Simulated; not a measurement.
An input (plane waves, PAW) for ThRu₂ in the MgCu2-type structure that has something wrong with it:

```yaml
crystal:
  lattice:
    - [0.0, 3.8343794287, 3.8343794287]
    - [3.8343794287, 0.0, 3.8343794287]
    - [3.8343794287, 3.8343794287, 0.0]
  atoms:
    - { symbol: Th, position: [0.75, 0.75, 0.75] }
    - { symbol: Th, position: [0.5, 0.5, 0.5] }
    - { symbol: Ru, position: [0.125, 0.125, 0.125] }
    - { symbol: Ru, position: [0.625, 0.125, 0.125] }
    - { symbol: Ru, position: [0.125, 0.625, 0.125] }
    - { symbol: Ru, position: [0.125, 0.125, 0.625] }
basis:
  ecutwfc: 420
  ecutrho_ratio: 4
kpoints:
  mp_grid: { grid: [1, 1, 1] }
hamiltonian:
  xc: pbe
scf:
  occupations: { method: gaussian, width: 0.05 }
  max_iter: 100
output:
  forces: true
  stress: true
```

Launched as:
```sh
dft run input.yaml --threads 4 --pin off --max-ram 8192MiB --backend cpu --events-out ev --progress --plain --runs-dir out
```

Q: What is wrong with it?

A: One k-point for a small cell. Against the sound input: kpoints.mp_grid.grid: [8, 8, 8] → [1, 1, 1] (the cap on iterations is only a precaution).

What the program printed:

SCF trace (energy estimate counted from the last row):
```tsv
iteration	ΔE (eV)	density residual (eV)
1	-1.620	5.95e0
2	-0.305	1.06e0
3	-0.054	2.59e-1
4	6.7e-05	5.49e-3
5	-7.1e-05	4.93e-4
6	1.8e-05	2.50e-5
7	0.000	4.02e-7
8	0.000	8.40e-9
```

```
SCF 1 converged in 8 iterations: F = -49976.549279 eV  dr2 = 8.40e-9
SCF converged after 8 iterations
Free energy (F): -49976.549279 eV
E sigma→0 (E₀):  -49976.549279 eV
Fermi energy:    20.877981 eV
--- Forces (eV/Å), atoms counted from 1 ---
  atom   1  Th     0.00000000     0.00000000     0.00000000
  atom   2  Th     0.00000000     0.00000000     0.00000000
  atom   3  Ru     0.00000000     0.00000000     0.00000000
  atom   4  Ru     0.00000000     0.00000000     0.00000000
  atom   5  Ru     0.00000000     0.00000000     0.00000000
  atom   6  Ru     0.00000000     0.00000000     0.00000000
--- Stress (GPa, compression-positive) ---
        4.111132       0.000000       0.000000
        0.000000       4.111132       0.000000
        0.000000       0.000000       4.111132
  P = ⅓ Tr σ = 4.1111 GPa (41.111 kbar)
```

The run converged all the same, so nothing but a comparison shows the fault. Its energy lies 1214 meV/atom from the sound one. It ran for 0.38 s on 4 threads of Arm Neoverse V2, with other jobs on the host, peak memory 0.33 GiB. The run before the change (PBE, 420 eV, 8×8×8 mesh) gave:

| run | P (GPa) | gap on the mesh (eV) | cell moment (μB) | largest force component (eV/Å) |
| --- | --- | --- | --- | --- |
| sound | 0.0 | metal | – | 0.000 |
| spoiled | 4.1 | 0.60 | – | 0.000 |

The start was a prototype's sites filled with these elements; the Crystallography Open Database holds the compound in this structure.
